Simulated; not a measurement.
Method: DFT PBE, scalar-relativistic, plane waves, PAW. All cells share a 420 eV cutoff and Γ-centred k meshes spaced about 0.3 Å⁻¹ or finer (0.25 for metals, 2π included). No spin polarisation.

These relaxed cells of BeCd3S4 all derive from the zinc-blende structure, more or less distorted, and differ in how Be and Cd are arranged on its sites.

Cell 1.

Space group P-43m (No. 215). a = 5.652 Å, b = 5.652 Å, c = 5.652 Å, α = 90.00°, β = 90.00°, γ = 90.00°
```tsv
atom	site	symmetry	x	y	z
Be	1a	-43m	0.0000	0.0000	0.0000
Cd	3c	-42.m	0.5000	0.0000	0.5000
S	4e	.3m	0.7792	0.7792	0.2208
```

Cell 2.

Space group P-4m2 (No. 115). a = 3.934 Å, b = 3.934 Å, c = 11.728 Å, α = 90.00°, β = 90.00°, γ = 90.00°
```tsv
atom	site	symmetry	x	y	z
Be	1a	-4m2	0.0000	0.0000	0.0000
Cd	1d	-4m2	0.0000	0.0000	0.5000
Cd	2f	2mm.	0.5000	0.5000	0.2267
S	2g	2mm.	0.0000	0.5000	0.0889
S	2g	2mm.	0.0000	0.5000	0.6366
```

Cell 3.

Space group I-42m (No. 121). a = 5.667 Å, b = 5.667 Å, c = 11.203 Å, α = 90.00°, β = 90.00°, γ = 90.00°
| atom | site | symmetry | x | y | z |
| --- | --- | --- | --- | --- | --- |
| Be | 2a | -42m | 0.0000 | 0.0000 | 0.0000 |
| Cd | 4d | -4.. | 0.0000 | 0.5000 | 0.2500 |
| Cd | 2b | -42m | 0.5000 | 0.5000 | 0.0000 |
| S | 8i | ..m | 0.7176 | 0.2824 | 0.3890 |

Question: Rank the orderings by energy per atom.

Answer: Cell 3 (I-42m) is lowest; cell 1 (P-43m) lies 19 meV/atom higher and cell 2 (P-4m2) lies 47 meV/atom higher. Cell 3, 22.5 Å³/atom, gap 1.62 eV on its mesh: around Be lie 4 S at 2.14 Å; around Cd on a site of symmetry -4 lie 4 S at 2.55 Å; Cd on a site of symmetry -42m has 4 S at 2.58 Å; S has 1 Be at 2.14 Å and 3 Cd at 2.55–2.58 Å. Cell 1, 22.6 Å³/atom, gap 1.64 eV on its mesh: Be has 4 S at 2.16 Å; Cd is surrounded by 4 S at 2.56 Å; S has 1 Be at 2.16 Å and 3 Cd at 2.56 Å. Cell 2, 22.7 Å³/atom, gap 1.42 eV on its mesh: Be is surrounded by 4 S at 2.23 Å; around Cd on a site of symmetry -4m2 lie 4 S at 2.54 Å; Cd on a site of symmetry 2mm is surrounded by 4 S at 2.54–2.55 Å; S on its first site has 2 Be at 2.23 Å and 2 Cd at 2.55 Å; 1 more site not described. Another cell of the search lies lower still, by 7 meV/atom.

Kohn–Sham gaps at this level usually fall short of measured ones. With atoms moved at random, cell 1 and cell 3 came back. Cell 2 had no clear such test and can be a saddle point. Other orderings may lie lower. Some candidate types were left out of the draw beforehand, so a known form may be missing.

Time and hardware: 4 of the runs behind this (PBE cell relaxation; inputs of 8 to 16 atoms) took 61 s to 5.2 min of wall time each, on one thread of Intel Xeon Platinum 8259CL (Skylake/Cascade Lake). Launch command: `dft run input.yaml --threads 1 --pin off --max-ram 2560MiB --backend cpu --events-out ev --progress --plain --runs-dir out`. The hosts were shared, and the program was a development build.
